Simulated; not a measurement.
Computed with DFT PBE, scalar-relativistic, plane waves, PAW. Settings: cutoff 420 eV, Γ-centred meshes spaced at most about 0.3 Å⁻¹, and about 0.25 Å⁻¹ or finer for metals (2π included), Gaussian smearing. No spin polarisation.

Formation energies are uncorrected and refer to the elements' standard structures at the same level. The references include black phosphorus.

These are static total energies at zero pressure. Larger cells and other orderings weren't all tried, so the list isn't exhaustive. Spin–orbit coupling, which can matter for Sb, is left out. The reference form of P is held partly by dispersion forces, which this level lacks.

A search for Al2In3Sb2P gave 5 distinct relaxed structures. Coordination counts P or Sb atoms around Al and In (for each partner element, those within 1.25 times its shortest distance or 1.15 times the sum of covalent radii, where it is the nearest in units of that sum or under 1.3; a plus sign parts groups by distance over the sum of covalent radii; the shortest distance is added where it exceeds 1.18 times the sum of covalent radii; a slash parts the counts of unlike sites). Cells relaxed within their symmetry can be saddle points.

Q: Which structure of Al2In3Sb2P came out lowest?

A: The one with space group P-4m2 (No. 115), reached from: a cell proposed by chemical analogy. It has a = 4.204 Å, c = 13.690 Å, 30.2 Å³/atom, no gap on the mesh. Around Al lie 2 P at 2.46 Å and 2 Sb at 2.65 Å; In on a site of symmetry 2mm is surrounded by 2 Sb at 2.84 Å and 2 In at 2.92 Å; Sb is surrounded by 2 Al at 2.65 Å and 2 In at 2.84 Å; P has 4 Al at 2.46 Å; 1 more site not described. Its energy over the elements is −0.10 eV/atom. It lies below the elements, which doesn't yet make it stable against other compounds or structures. An observed structure of this formula, if there is one, may be missing.

```cif
data_structure
_symmetry_space_group_name_H-M 'P-4m2'
_symmetry_Int_Tables_number 115
_cell_length_a 4.2040
_cell_length_b 4.2040
_cell_length_c 13.6904
_cell_angle_alpha 90.000
_cell_angle_beta 90.000
_cell_angle_gamma 90.000
_cell_volume 241.96
loop_
_atom_site_label
_atom_site_type_symbol
_atom_site_symmetry_multiplicity
_atom_site_Wyckoff_symbol
_atom_site_fract_x
_atom_site_fract_y
_atom_site_fract_z
_atom_site_occupancy
Al1 Al 2 g 0.50000 0.00000 0.90632 1
In1 In 2 g 0.00000 0.50000 0.64817 1
In2 In 1 d 0.00000 0.00000 0.50000 1
Sb1 Sb 2 f 0.50000 0.50000 0.78790 1
P1 P 1 a 0.00000 0.00000 0.00000 1
```

Q: How much higher is the P-3m1 structure with 24.2 Å³/atom and coordination Al 6, In 3/6+6 from 5.1 Å (reached from: a cell proposed by chemical analogy)?

A: 79 meV/atom. It has no gap on its mesh.

Q: How much higher is the P-6m2 structure with 31.2 Å³/atom and coordination Al 4, In 3/5 (reached from: random cell)?

A: 159 meV/atom. It has no gap on its mesh.

Some structure types and database cells were kept out of the candidates from the start, so a known form may be missing.
